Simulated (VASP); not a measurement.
# MnO₂: collinear and 120-degree orders

MnO₂, P-3m1 (no. 164), 9 atoms in the cell. LDA, non-collinear orders; PAW potentials Mn_pv, O (LDA set).

U: none.

## Input

INCAR.step1:
```
SYSTEM = MnO2
PREC = Accurate
ENCUT = 450
EDIFF = 1E-6
NELM = 200
ALGO = All
ISMEAR = 0
SIGMA = 0.05
LREAL = .FALSE.
LASPH = .TRUE.
LMAXMIX = 4
LORBIT = 11
LWAVE = .FALSE.
LCHARG = .FALSE.
GGA = CA
VOSKOWN = 1
LNONCOLLINEAR = .TRUE.
ISYM = -1
GGA_COMPAT = .FALSE.
NBANDS = 103
AMIX = 0.2
BMIX = 1E-4
AMIX_MAG = 0.8
BMIX_MAG = 1E-4
MAGMOM = 5 0 0 5 0 0 5 0 0 0 0 0 0 0 0 0 0 0 0 0 0 0 0 0 0 0 0
```

INCAR.step2, as INCAR.step1 but for:
```
- MAGMOM = 5 0 0 5 0 0 5 0 0 0 0 0 0 0 0 0 0 0 0 0 0 0 0 0 0 0 0
+ MAGMOM = 5 0 0 5 0 0 -5 0 0 0 0 0 0 0 0 0 0 0 0 0 0 0 0 0 0 0 0
```

INCAR.step3 changes the same tag again: MAGMOM = 5 0 0 -2.5 4.3301 0 -2.5 -4.3301 0 0 0 0 0 0 0 0 0 0 0 0 0 0 0 0 0 0 0.

KPOINTS:
```
k-points
0
Gamma
  4 4 4
```

POSCAR:
```
MnO2
1.0
    4.2848672706      2.4738692722      0.0000000000
   -4.2848672706      2.4738692722      0.0000000000
    0.0000000000      0.0000000000      4.6013740589
Mn O
3 6
Direct
    0.0000000000      0.0000000000      0.5000000000
    0.3333333333      0.6666666667      0.5000000000
    0.6666666667      0.3333333333      0.5000000000
    0.3333333333      0.3333333334      0.7062925700
    0.6666666667      0.0000000000      0.7062925700
    0.0000000000      0.6666666667      0.7062925700
    0.3333333333      0.0000000000      0.2937074300
    0.6666666667      0.6666666666      0.2937074300
    0.0000000000      0.3333333333      0.2937074300
```

Commands (each step's output is kept before the next begins):
```
cat potpaw_LDA.64/Mn_pv/POTCAR potpaw_LDA.64/O/POTCAR > POTCAR
cp INCAR.step1 INCAR
mpirun -np 4 vasp_ncl > vasp.out
rm WAVECAR CHG
cp INCAR.step2 INCAR
mpirun -np 4 vasp_ncl > vasp.out
rm WAVECAR CHG
cp INCAR.step3 INCAR
mpirun -np 4 vasp_ncl > vasp.out
```

## Result

- Lowest order: two up, one down

Magnetic orders:

| Order of the moments | Energy (meV per magnetic atom) | Gap (eV) |
|---|---|---|
| parallel | 0.0 | 0.42 |
| two up, one down | -23.1 | 1.07 |
| 120 degrees | -21.0 | 1.04 |

VASP 6.6.1 took 1509 s on 4 cores (Intel Xeon Platinum 8559C (Emerald Rapids)), a shared host.
